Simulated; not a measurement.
Here is an unrelaxed guess for TaTi.

```cif
data_structure
_symmetry_space_group_name_H-M 'P 1'
_symmetry_Int_Tables_number 1
_cell_length_a 2.8729
_cell_length_b 2.8729
_cell_length_c 4.1100
_cell_angle_alpha 90.000
_cell_angle_beta 90.000
_cell_angle_gamma 90.000
_cell_volume 33.92
loop_
_atom_site_label
_atom_site_type_symbol
_atom_site_fract_x
_atom_site_fract_y
_atom_site_fract_z
_atom_site_occupancy
Ti1 Ti 0.00000 0.00000 0.00000 1
Ta1 Ta 0.50000 0.50000 0.50000 1
```

Method: DFT PBE, scalar-relativistic, plane waves, PAW. Plane waves to 420 eV, a k mesh through Γ of 6×6×4 on the computed 2-atom cell and Gaussian smearing (0.10 eV); no spin polarisation.

Energies over the elements count from the elements' standard structures at the same level, with no fitted energy shifts.

Task: Estimate its pressure, forces and energy as it stands.

Result: The pressure is 10.0 GPa (the mean over three directions, positive in compression), the largest force is 0.00 eV/Å (symmetry fixes the atoms), and the energy is +0.17 eV/atom against the elements. The shortest distance is 2.87 Å.

Task: How much does it gain on relaxing, and where does it end?

Result: Relaxing gains under 0.1 eV/atom (the start's value is from the coarse mesh, so the gain is rough) in 14 ionic steps and ends at +0.12 eV/atom on the finer mesh. The symmetry stays P4/mmm (No. 123). The end has the CuAu (L1_0) type. The volume per atom grows by 5.8 %, from 17.0 to 18.0 Å³. The shortest distance goes from 2.87 Å (Ta–Ta and Ti–Ti) to 2.80 Å (Ta–Ta and Ti–Ti). The ratio c/a of the conventional cell changes by a factor of 1.14. Conventional cell: a = 2.802 Å, c = 4.573 Å. Ti is surrounded by 4 Ti at 2.80 Å and 8 Ta at 3.03 Å; around Ta lie 4 Ta at 2.80 Å and 8 Ti at 3.03 Å.

The last run used an 18×18×14 mesh (in the run's order of axes) for its 2-atom cell and Gaussian smearing of 0.10 eV. Spin–orbit coupling, which can matter for Ta, is left out. The relaxation can't lower the symmetry of the start. A later test with randomly moved atoms ended 4 meV/atom lower on a coarse mesh, in P2/m at a loose tolerance, which is no clear verdict on its stability.

Wall times with 2 atoms in the input, where recorded: PBE single point (2 runs), 1.1 to 5.5 s each; PBE cell relaxation (2 runs), 5 s to 2.5 min each. They ran on one thread of Arm Neoverse V1. Launch command: `dft run input.yaml --threads 1 --pin off --max-ram 2560MiB --backend cpu --events-out ev --progress --plain --runs-dir out`. The times give a sense of scale, and aren't a controlled comparison. The hosts were shared with other jobs. The program was a development build.
